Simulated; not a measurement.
This is a single-point calculation with the program on GaSb (wurtzite); the level of theory is HSE06. The cell was relaxed with r2SCAN and then strained (biaxial +2.38 % in x and y, z held), with the atoms relaxed again with r2SCAN; k points keep the names of the unstrained zone.

Input (YAML):
```yaml
crystal:
  lattice:
    - [4.4265413953, 0.0, 0.0]
    - [-2.2132706977, 3.8334972992, 0.0]
    - [0.0, 0.0, 7.1199593354]
  atoms:
    - { symbol: Ga, position: [0.3333333333, 0.6666666667, -0.0010323898] }
    - { symbol: Ga, position: [0.6666666667, 0.3333333333, 0.4989676102] }
    - { symbol: Sb, position: [0.3333333333, 0.6666666667, 0.3760323898] }
    - { symbol: Sb, position: [0.6666666667, 0.3333333333, 0.8760323898] }
kpoints:
  mp_grid: { grid: [6, 6, 4] }
  band_path:
    path:
      - [0.0, 0.0, 0.0]
      - [0.5, 0.0, 0.0]
      - [0.3333333333, 0.3333333333, 0.0]
      - [0.0, 0.0, 0.5]
      - [0.5, 0.0, 0.5]
      - [0.3333333333, 0.3333333333, 0.5]
    npoints: 1
hamiltonian:
  xc: hse06
scf:
  occupations: { method: fermi_dirac, width: 0.02 }
  n_extra_bands: 5
output:
  forces: true
  stress: true
  eigenvalues: true
```

Output, abridged:
```
Functional definition: HSE06
Crystal: 4 atoms, lattice volume = 120.820 Å³
Basis set: ecut = 420 eV, 2345 PW (Γ)
Bands: 33, of which v1, the nominal top of the filled ones, is band 28 counted from 1 (27 counted from 0)
Symmetry: 12 space group operations
Space group: P63mc (ITA 186)
k-points: 21 of 144 (time reversal used)
[warm-up without exact exchange]
SCF iter   1: HF=-20535.590917 eV  Δρ=1.10e-3  dr2=2.56e-3
SCF iter   2: HF=-20535.592391 eV  Δρ=6.65e-4  dr2=1.00e-3
SCF iter   3: HF=-20535.592613 eV  Δρ=3.74e-4  dr2=2.09e-4
SCF iter   4: HF=-20535.592598 eV  Δρ=1.19e-4  dr2=3.19e-5
SCF iter   5: HF=-20535.592622 eV  Δρ=4.47e-5  dr2=2.65e-6
SCF iter   6: HF=-20535.592623 eV  Δρ=1.69e-5  dr2=2.91e-7
SCF iter   7: HF=-20535.592623 eV  Δρ=5.86e-6  dr2=4.26e-8
SCF iter   8: HF=-20535.592623 eV  Δρ=1.72e-6  dr2=6.54e-9
SCF iter   9: HF=-20535.592623 eV  Δρ=1.13e-6  dr2=1.24e-9
SCF iter  10: HF=-20535.592623 eV  Δρ=6.92e-7  dr2=2.84e-10
SCF 1 converged in 10 iterations: F = -20535.592623 eV  dr2 = 2.84e-10
[exact exchange on]
Exchange kernel: α = 0.2500, screened, ω = 0.2079 Å⁻¹, Wigner–Seitz truncation, v(0) = 1046.8998 eV·Å³, q-mesh 6×6×4
SCF iter   1: HF=-20545.251737 eV  Δρ=1.14e-2  dr2=6.02e-2
preconditioner: auto → none  [insulator: Δε(μ)=0.297 eV  σ=0.020 eV  ℏωp=20.3 eV]
SCF iter   2: HF=-20545.224675 eV  Δρ=2.63e-3  dr2=6.56e-3
SCF iter   3: HF=-20545.245455 eV  Δρ=2.93e-3  dr2=3.70e-3
SCF iter   4: HF=-20545.245084 eV  Δρ=9.63e-4  dr2=4.15e-4
SCF iter   5: HF=-20545.245639 eV  Δρ=2.45e-4  dr2=3.71e-5
SCF iter   6: HF=-20545.245626 eV  Δρ=1.78e-5  dr2=1.53e-6
SCF 2 stopped early in 6 iterations: F = -20545.245626 eV  dr2 = 1.53e-6
hybrid outer 1: dexx = +2.437e-2 eV, tail = 1.10e-4 eV
SCF iter   1: HF=-20545.245351 eV  Δρ=3.76e-5  dr2=2.38e-6
SCF iter   2: HF=-20545.245355 eV  Δρ=2.35e-5  dr2=8.02e-7
SCF iter   3: HF=-20545.245354 eV  Δρ=1.09e-5  dr2=1.05e-7
SCF iter   4: HF=-20545.245355 eV  Δρ=2.59e-6  dr2=7.75e-9
SCF iter   5: HF=-20545.245355 eV  Δρ=5.81e-7  dr2=5.86e-10
SCF iter   6: HF=-20545.245355 eV  Δρ=2.45e-7  dr2=1.19e-10
SCF 3 converged in 6 iterations: F = -20545.245355 eV  dr2 = 1.19e-10
hybrid outer 2: dexx = +2.386e-6 eV, tail = 4.22e-8 eV, Δε = 2.84e-3 eV, ΔF = 9.77e-4 eV/Å
hybrid SCF converged: 2 outer / 12 inner (+10 warm-up)
Free energy (F): -20545.245355 eV
Fermi energy:    6.973284 eV
--- Forces (eV/Å), atoms counted from 1 ---
  atom   1  Ga      0.00000      0.00000    -0.00642
  atom   2  Ga      0.00000      0.00000    -0.00642
  atom   3  Sb      0.00000      0.00000      0.00641
  atom   4  Sb      0.00000      0.00000      0.00641
--- Stress (GPa, compression-positive) ---
       -2.768359       0.000000       0.000000
        0.000000      -2.768359       0.000000
        0.000000       0.000000      -0.733342
  P = ⅓ Tr σ = -2.0900 GPa (-20.900 kbar)
```

bands.tsv, columns around the gap (it counts bands from 0):
```tsv
# k_distance	band_23	band_24	band_25	band_26	band_27	band_28	band_29	band_30	band_31
# fermi_ev = 6.973286
# [0, 0, 0] at k_distance = 0.000000
# [0.5, 0, 0] at k_distance = 0.819511
# [0.3333333333, 0.3333333333, 0] at k_distance = 1.292656
# [0, 0, 0.5] at k_distance = 2.336760
# [0.5, 0, 0.5] at k_distance = 3.156271
# [0.3333333333, 0.3333333333, 0.5] at k_distance = 3.629416
# levels_relative_to = fermi_ev
0.000	-1.573	-1.573	-0.251	-0.210	-0.210	0.200	0.223	2.921	2.921
0.820	-6.162	-4.136	-2.932	-2.490	-1.430	1.077	2.069	3.892	4.150
1.293	-6.777	-4.486	-3.150	-3.150	-2.856	2.273	4.465	4.465	5.545
2.337	-4.391	-1.004	-1.004	-1.004	-1.004	0.947	0.947	3.802	3.802
3.156	-7.099	-2.308	-2.308	-2.270	-2.270	1.119	1.119	2.731	2.731
3.629	-7.218	-3.825	-3.825	-1.841	-1.841	1.877	1.877	4.634	4.634
```
In order the rows are Γ, M, K, A, L, H.

The HSE06 gap is direct at Γ: 0.41 eV. With the atoms held, the mean pressure is -2.1 GPa (compression positive). (The program warns that its thresholds are loose for a hybrid's stress.)

(Calculated; spin-unpolarised; the phase may be known or hypothetical.)

No spin-orbit coupling is included; it can move band edges with weight on the heavy atoms by tenths of an eV.

The meshes of the hybrids are coarse, so their gaps aren't converged to the digits shown.

Run time: the HSE06 single point behind this (4 atoms in its input) took 2.4 min on 4 threads (processor not recorded). The program was a development build.
